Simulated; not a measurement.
# PtS (P-6m2): a series of runs

The runs below take PtS through single point, with r2SCAN0, r2SCANh.

Program: an electronic-structure code. These are calculated values, not measurements. Logs are shortened: lines on timing, memory, paths and dates and some standing lists are left out, and cuts for length are marked.

## Step 1: The crystal as given

It takes space group P-6m2 (No. 187, hexagonal). The conventional cell has a = 3.529 Å, b = 3.529 Å, c = 3.444 Å, α = 90.00°, β = 90.00°, γ = 120.00°. Pt (site symmetry -6m2) is surrounded by 6 S at 2.67 Å. S (site symmetry -6m2) is surrounded by 6 Pt at 2.67 Å.

The cell comes from a database or a generator and needn't be the stable form of this composition.

## Step 2: Single point, r2SCAN0

Contents of input:

```
crystal:
  lattice:
    - [3.52876128, 0.0, 0.0]
    - [-1.76438064, 3.05599692, 0.0]
    - [0.0, 0.0, 3.44389618]
  atoms:
    - { symbol: Pt, position: [0.0, 0.0, 0.0] }
    - { symbol: S, position: [0.6666666667, 0.3333333333, 0.5] }
hamiltonian:
  xc: r2scan0
  pseudopotentials: { kind: paw }
kpoints:
  mp_grid: { grid: [5, 5, 4] }
scf:
  occupations: { method: fermi_dirac, width: 0.05 }
output:
  forces: true
  stress: true
  eigenvalues: true
  write_density: true
  write_potential: true
  elf: true
  volumetric_format: npy
```

Potentials or basis: built-in PAW.

Log:

```text
Warning: output.stress: scf.convergence.dr2_threshold = 1e-7 eV (the SCF's general default) is looser than the 2e-10 eV advised for a printed stress (1e-10 eV for each atom of the cell: 2). What an SCF threshold leaves in a stress goes as its square root, and in the free energy as the threshold itself, and one threshold admits the most on a small cell: of the crystals measured, under no hybrid functional and no lock of the moments, on runs that ended without the residual-converged pass, on stresses that held no estimate of that error, the worst erred by over 100 MPa in a component at 1e-7 eV an atom and by under 5 at 1e-10. Set scf.convergence.dr2_threshold to 2e-10 eV or tighter. The threshold is an SCF's pass mark: one that does not reach it within its budget of iterations ends unconverged, or closes short of it on a stop that the run arms, and scf.convergence.dr2_threshold's page says what that costs each kind of run
Warning: output.stress: scf.exx.energy_threshold = 1e-6 eV is looser than the 2e-8 eV advised for a stress under a hybrid functional (1e-8 eV for each atom of the cell: 2). Every SCF of the exchange loop can meet its threshold on dr2 while the loop round them stops early: no threshold on dr2 bounds what that leaves in the stress. Set scf.exx.energy_threshold to 2e-8 eV or tighter. The threshold is the loop's pass mark: a loop that does not reach it within its budget of cycles ends unconverged, and scf.exx.energy_threshold's page has the law
GPUs: using 1 of 1 available (devices: 1).
Engine: dft, x86_64-unknown-linux-gnu
Pseudopotentials: kind: paw
Pseudopotential: Pt, paw, valence charge 18, recommended cutoff 500 eV (meta_gga), Pt.paw
Pseudopotential: S, paw, valence charge 6, recommended cutoff 500 eV (meta_gga), S.paw
Functional definition: r2SCAN0
  parameter a = 0.25
  parameter k0 = 0.174
  parameter k1 = 0.065
  parameter a1 = 4.9479
  exchange = (1 - a)*r2scan_x(k0 = k0, k1 = k1, a1 = a1) + a*exact_x
  correlation = r2scan_c
device memory: the entry about to start is reckoned to put 0.6 GiB on a device that reports 66.1 GiB free (of which the cap on the GPU budget leaves the run 18.0 GiB)
GPU FFT provider: cuFFT
GPU libraries: cuBLAS 13.8.2, cuFFT 12.4.0, cuSOLVER 12.3.4
Crystal: 2 atoms, lattice volume = 37.139 Å³
Basis set: ecut = 500 eV, 913 PW (Γ), exchange–correlation on 108×108×108 points (64 copies of the dense FFT grid, shifted against one another)
Bands: 16, of which v1, the nominal top of the filled ones, is band 12 counted from 1 (11 counted from 0)
Symmetry: 12 space group operations
Space group: P-6m2 (ITA 187), of the structure as read, at distance tolerance 3.3e-5 Å
k-points: 15 of 100 (time reversal used)
Non-local potential: Pt, projectors of the file, l = 0: 3, l = 1: 2, l = 2: 2, l = 3: 1
Non-local potential: S, projectors of the file, l = 0: 2, l = 1: 2, l = 2: 2
PAW form: soft (Blöchl's): semilocal exchange-correlation on the pseudo side does not see the compensation charge
PAW frozen core: Pt, regenerated for the run's functional, and the local potential with it (the file was generated under x = pbe(κ = 0.804, μ = 0.2195149727645171), c = pbe(β = 0.06672455060314922))
PAW frozen core: S, regenerated for the run's functional, and the local potential with it (the file was generated under x = pbe(κ = 0.804, μ = 0.2195149727645171), c = pbe(β = 0.06672455060314922))
PAW one-centre angular grid: Pt, 590 points (default); XC on 160 Gauss nodes
PAW one-centre angular grid: S, 302 points (default); XC on 160 Gauss nodes
Initial density: superposition of atomic densities (neutral atoms: chi_scale 0, normalization atom), corrected by the library's trained network
Initial wavefunctions: pseudopotential atomic-orbital guess
GPU buffer pool allocated for 19683 grid points (all kernels)
GPU transforms: local potential: pruned to the plane-wave sphere, on 25×25×25; band sums: pruned to the plane-wave sphere, on 27×27×27
Functional: x = r2scan, c = r2scan; τ floored in thin density (d = 2e-4 eV/Å³), warm-up for x = 0.75 r2scan + 0.25 exact, c = r2scan; τ floored in thin density (d = 2e-4 eV/Å³)
SCF iter   1: F=—  HF=-13441.758403 eV  |F-HF|=—  |Δ(HF+E_count)|=         —  Δρ=1.35e-2  dr2=8.56e-2  dr2_τ=1.62e-2  ethr=1.77e-3  ⟨swp⟩=8.6  Hψ=1044  notcnv=0
preconditioner: auto → none  [insulator: Δε(μ)=0.355 eV  Ē_g=9.667 eV  σ=0.050 eV  W_gap=0.69  n_scr=8 (ndim 8)  ℏωp=24.4 eV  f_vac=0.000  D(μ)=0.59/eV (n_scr^D=0)]
SCF iter   2: F=—  HF=-13441.774917 eV  |F-HF|=—  |Δ(HF+E_count)|=   1.65e-2  Δρ=1.34e-2  dr2=1.10e-1  dr2_τ=1.66e-2  ethr=3.56e-4  ⟨swp⟩=4.0  Hψ=659  notcnv=0  defer=2
iter 3 solved again at ethr=8.71e-6 eV; its pass at ethr=3.56e-4 eV (dr2=2.09e-3 eV) is discarded
SCF iter   3: F=—  HF=-13441.753196 eV  |F-HF|=—  |Δ(HF+E_count)|=   2.17e-2  Δρ=3.91e-3  dr2=2.05e-3  dr2_τ=1.60e-4  ethr=8.71e-6  ⟨swp⟩=3.0  Hψ=1054  notcnv=0
SCF iter   4: F=—  HF=-13441.753978 eV  |F-HF|=—  |Δ(HF+E_count)|=   7.82e-4  Δρ=2.98e-4  dr2=1.69e-5  dr2_τ=1.19e-5  ethr=8.54e-6  ⟨swp⟩=2.7  Hψ=439  notcnv=0
SCF iter   5: F=—  HF=-13441.754008 eV  |F-HF|=—  |Δ(HF+E_count)|=   3.06e-5  Δρ=1.14e-4  dr2=2.16e-6  dr2_τ=2.71e-7  ethr=7.06e-8  ⟨swp⟩=3.8  Hψ=582  notcnv=0
[... 20 lines left out ...]
SCF iter   4: F=—  HF=-13437.579053 eV  |F-HF|=—  |Δ(HF+E_count)|=   3.47e-5  Δρ=2.17e-4  dr2=1.37e-3  dr2_τ=3.26e-6  ethr=1.78e-6  ⟨swp⟩=3.0  Hψ=560  notcnv=0
SCF iter   5: F=—  HF=-13437.586801 eV  |F-HF|=—  |Δ(HF+E_count)|=   7.75e-3  Δρ=1.24e-3  dr2=7.72e-4  dr2_τ=3.59e-5  ethr=2.03e-8  ⟨swp⟩=5.0  Hψ=977  notcnv=0
SCF iter   6: F=—  HF=-13437.586626 eV  |F-HF|=—  |Δ(HF+E_count)|=   1.75e-4  Δρ=1.30e-4  dr2=6.67e-5  dr2_τ=1.09e-6  ethr=2.03e-8  ⟨swp⟩=4.9  Hψ=757  notcnv=0
SCF iter   7: F=—  HF=-13437.586626 eV  |F-HF|=—  |Δ(HF+E_count)|=   4.39e-7  Δρ=2.27e-5  dr2=6.42e-5  dr2_τ=4.37e-8  ethr=9.84e-9  ⟨swp⟩=2.9  Hψ=511  notcnv=0
SCF iter   8: F=—  HF=-13437.586937 eV  |F-HF|=—  |Δ(HF+E_count)|=   3.11e-4  Δρ=3.54e-4  dr2=2.49e-5  dr2_τ=1.83e-6  ethr=5.13e-10  ⟨swp⟩=5.3  Hψ=1050  notcnv=0
SCF iter   9: F=-13437.586929 eV  HF=-13437.586929 eV  |F-HF|=1.36e-7  |Δ(HF+E_count)|=   7.16e-6  Δρ=2.08e-5  dr2=1.07e-6  dr2_τ=2.98e-8  ethr=5.13e-10  ⟨swp⟩=4.9  Hψ=785  notcnv=0
SCF 2 stopped early in 9 iterations: F = -13437.586929 eV  dr2 = 1.07e-6
hybrid outer 1: dexx = +9.689e-3 eV, tail = 1.17e-5 eV
GPU FFT provider: cuFFT
GPU libraries: cuBLAS 13.8.2, cuFFT 12.4.0, cuSOLVER 12.3.4
GPU buffer pool allocated for 19683 grid points (all kernels)
GPU transforms: local potential: pruned to the plane-wave sphere, on 25×25×25; band sums: pruned to the plane-wave sphere, on 27×27×27
Exchange kernel: α = 0.2500, full range, Wigner–Seitz truncation, v(0) = 8234.2816 eV·Å³, q-mesh 5×5×4, nearest image of the exchange supercell L = 13.78 Å, pair-density grid 18×18×18, without the augmentation charges, whose exchange is taken in its separable form by FFT convolution over the k-point mesh (sized by the pseudopotential files, 24×24×27 at the most), smooth part of the exact exchange by density-matrix convolution in up to 1.71 GiB of GPU memory as planned if the GPU has room (build and FFT work areas not counted)
Frozen-core exchange: fock
SCF iter   1: F=—  HF=-13437.586773 eV  |F-HF|=—  |Δ(HF+E_count)|=         —  Δρ=8.48e-5  dr2=1.28e-5  dr2_τ=5.32e-7  ethr=2.44e-7  ⟨swp⟩=4.3  Hψ=618  notcnv=0
preconditioner: auto → none  [insulator: Δε(μ)=0.962 eV  Ē_g=11.598 eV  σ=0.050 eV  W_gap=0.67  n_scr=8 (ndim 8)  ℏωp=24.4 eV  f_vac=0.000  D(μ)=0.54/eV (n_scr^D=0)]
SCF iter   2: F=—  HF=-13437.586773 eV  |F-HF|=—  |Δ(HF+E_count)|=   4.79e-7  Δρ=2.56e-5  dr2=1.14e-5  dr2_τ=3.34e-8  ethr=6.87e-9  ⟨swp⟩=3.0  Hψ=509  notcnv=0
SCF iter   3: F=—  HF=-13437.586960 eV  |F-HF|=—  |Δ(HF+E_count)|=   1.87e-4  Δρ=5.84e-5  dr2=1.86e-6  dr2_τ=8.45e-8  ethr=2.34e-10  ⟨swp⟩=4.9  Hψ=799  notcnv=0
SCF iter   4: F=—  HF=-13437.586959 eV  |F-HF|=—  |Δ(HF+E_count)|=   4.33e-7  Δρ=7.83e-6  dr2=1.65e-7  dr2_τ=2.38e-9  ethr=2.34e-10  ⟨swp⟩=4.0  Hψ=672  notcnv=0
SCF iter   5: F=—  HF=-13437.586959 eV  |F-HF|=—  |Δ(HF+E_count)|=  8.55e-11  Δρ=1.15e-6  dr2=1.59e-7  dr2_τ=1.00e-10  ethr=2.76e-11  ⟨swp⟩=3.0  Hψ=555  notcnv=0
SCF iter   6: F=—  HF=-13437.586960 eV  |F-HF|=—  |Δ(HF+E_count)|=   9.68e-7  Δρ=1.38e-5  dr2=6.18e-8  dr2_τ=3.23e-9  ethr=1.44e-12  ⟨swp⟩=5.3  Hψ=905  notcnv=0
SCF iter   7: F=-13437.586960 eV  HF=-13437.586960 eV  |F-HF|=9.09e-12  |Δ(HF+E_count)|=   1.70e-8  Δρ=4.08e-7  dr2=2.76e-9  dr2_τ=3.80e-12  ethr=1.44e-12  ⟨swp⟩=4.9  Hψ=752  notcnv=0
SCF 3 converged in 7 iterations: F = -13437.586960 eV  dr2 = 2.76e-9
  Residual-converged pass: ⟨swp⟩=2.0  Hψ=305  notcnv=0  max |occ|·‖R‖ = 2.4e-6 eV (tolerance 2.4e-6 eV)  dr2=2.76e-9  dr2_τ=3.82e-12  dr2_onsite=9.68e-12  max |Δocc| = 4.9e-15
hybrid outer 2: dexx = +5.968e-7 eV, tail = 1.36e-8 eV, Δε = 1.57e-3 eV (about 5.17e-5 eV left of the loop's levels)
hybrid SCF converged: 2 outer / 16 inner (+8 warm-up), last move |dexx| = 5.97e-7 eV, tail = 1.36e-8 eV
Stability not checked: this state was not tested for a lower state beside it, because the functional holds exact exchange (a hybrid, or Hartree-Fock), whose exchange loop this test does not read (fock_operator; see scf.lower_state_search)
Free energy (F): -13437.586960 eV
Frozen-core exchange: fock
Harris-Foulkes:  -13437.586960 eV  (|F-HF|=9.09e-12)
Internal energy: -13437.582941 eV  (E = F + TS)
E sigma→0 (E₀):  -13437.584951 eV
Entropy (-TS):   -0.004019 eV (-2.009 meV/atom)
Fermi energy:    11.886652 eV
--- Per-component energies (eV) ---
  E_band       = -343.323144
  E_kinetic    = 738.425497
  E_local      = -2304.961269  (includes V_loc(G=0)·N_el)
  E_nonlocal   = 234.271992
  E_hartree    = 871.840254
  E_xc         = -261.513384
  E_vxc        = -325.531735  (∫ρ·V_xc dr)
  E_exx        = -84.150129  (= α·E_x^exact, valence–valence)
  E_paw        = -10077.165219  (= ΣΔE_a)
  E_vpaw       = -278.765083  (= ΣTr[D̂ρ^β])
  E_aug_tail   = 0.000154  (compensation charges beyond the density's cutoff)
  E_vtau       = 17.856884  (kinetic-family band-sum trace: ∫τ·v_τ [+ j·A + Jᵃ·Aᵃ] dr)
  E_ewald      = -2551.973241
  E_core_change = -2.357597  (= ΣΔE_core)
  E_smearing   = -0.004019  (= −TS)
  E_closure    = 0.000000  (closes the sum)
  Σ components = -13437.586960   (vs F -13437.586960, Δ=1.82e-12)
--- Forces (eV/Å), atoms counted from 1 ---
  atom   1  Pt     0.00000000     0.00000000     0.00000000
  atom   2  S      0.00000000     0.00000000     0.00000000
  max |Σ_I F_I| component: 4.81e-16 eV/Å
--- Stress (GPa, compression-positive) ---
      -15.214317       0.000000       0.000000
        0.000000     -15.214317       0.000000
        0.000000       0.000000     -20.542596
  P = ⅓ Tr σ = -16.9904 GPa (-169.904 kbar)
--- Band table (eV; the first three rows and the last of 15) ---
  k-point 0: bands = ["-91.7287", "-44.3478", "-44.2178", "-44.2178", "-4.9206", "6.9187", "6.9187", "7.0142", "8.9244", "9.4230", "9.4230", "12.8776", "12.8776", "13.8651", "21.3110", "21.7247"]
  k-point 1: bands = ["-91.7284", "-44.3590", "-44.2167", "-44.2167", "-4.3856", "5.1677", "7.1834", "7.1834", "8.6660", "8.6660", "8.7614", "13.1624", "13.1624", "16.3637", "22.1751", "22.6108"]
  k-point 2: bands = ["-91.7282", "-44.3727", "-44.2145", "-44.2145", "-3.6993", "3.3060", "7.3609", "7.3609", "8.3131", "8.3131", "9.4923", "12.9297", "12.9297", "19.0605", "19.5165", "25.5241"]
  k-point 14: bands = ["-91.7278", "-44.3655", "-44.2368", "-44.2277", "-3.0707", "4.9758", "5.0695", "6.8493", "8.8000", "9.6117", "10.5935", "11.1348", "14.0977", "14.5185", "17.7005", "21.0800"]
```

It took 21 s on 1 × NVIDIA H100 80GB HBM3 with 2 threads of AMD EPYC 7R13 (Zen 3), shared host; peak memory 1.8 GiB.

What came out:

```yaml
Free_energy: -13437.5870 eV
Pressure: -17.0 GPa
Band_gap_on_the_k_mesh: none (metal or under the smearing width)
```

Levels at points of the mesh, in eV from the Fermi level:
```
            k point  band 8  band 9  band 10  band 11  band 12  band 13  band 14  band 15  band 16
 (0.00, 0.00, 0.00)   -4.87   -2.96    -2.46    -2.46     0.99     0.99     1.98     9.42     9.84
(0.00, 0.00, -0.50)   -4.53   -3.57    -3.57    -2.39     1.04     1.04     7.17     7.63    13.64
```

Caveat: the k mesh is coarse (spacing up to 0.46 Å⁻¹), so the values aren't converged, least of all with exact exchange; so large a pressure means that the cell lies far from this level's equilibrium, or that cutoff or potentials fall short; the PAW data sets come from PBE, with cores solved anew for the run's functional, which leaves a small shift of forces and pressure; the thresholds are loose for stress.

[end of part 1 of 2]
